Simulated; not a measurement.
Method: DFT PBE, scalar-relativistic, plane waves, PAW. Settings: cutoff 420 eV, Γ-centred meshes spaced at most about 0.3 Å⁻¹, and about 0.25 Å⁻¹ or finer for metals (2π included), Gaussian smearing. No spin polarisation.

Temperature and zero-point effects are left out.

Two relaxed structures of YF:

1.

```
CELL_PARAMETERS angstrom
3.53824 0.00000 0.00000
-1.76912 3.06421 0.00000
0.00000 0.00000 7.56868
ATOMIC_POSITIONS crystal
Y 0.33333 0.66667 0.33164
Y 0.66667 0.33333 0.83164
F 0.33333 0.66667 0.04150
F 0.66667 0.33333 0.54150
```

2.

```
CELL_PARAMETERS angstrom
3.71154 0.00000 0.00000
0.00000 3.71154 0.00000
0.00000 0.00000 5.73802
ATOMIC_POSITIONS crystal
Y 0.50000 0.00000 0.73368
Y 0.00000 0.50000 0.26632
F 0.00000 0.00000 0.00000
F 0.50000 0.50000 0.00000
```

Problem. Which form is favoured at zero pressure, and by what margin per atom?

Solution. Cell 2 is lower, by 0.30 eV/atom. Cell 1 has space group P6_3mc (No. 186), 20.5 Å³/atom and no gap on its mesh; cell 2 has the litharge type, space group P4/nmm (No. 129), 19.8 Å³/atom and no gap. Counting F atoms around Y (those within 1.25 times the shortest such distance or 1.15 times the sum of covalent radii; a plus sign parts nearer from farther groups), cell 1 has Y 1+3 and cell 2 has Y 4. The denser one is the lower, and pressure would at first widen the difference. Both come from invented guesses. Shaken at random and relaxed again, cell 2 came back.

Cells without such a test can be saddle points.
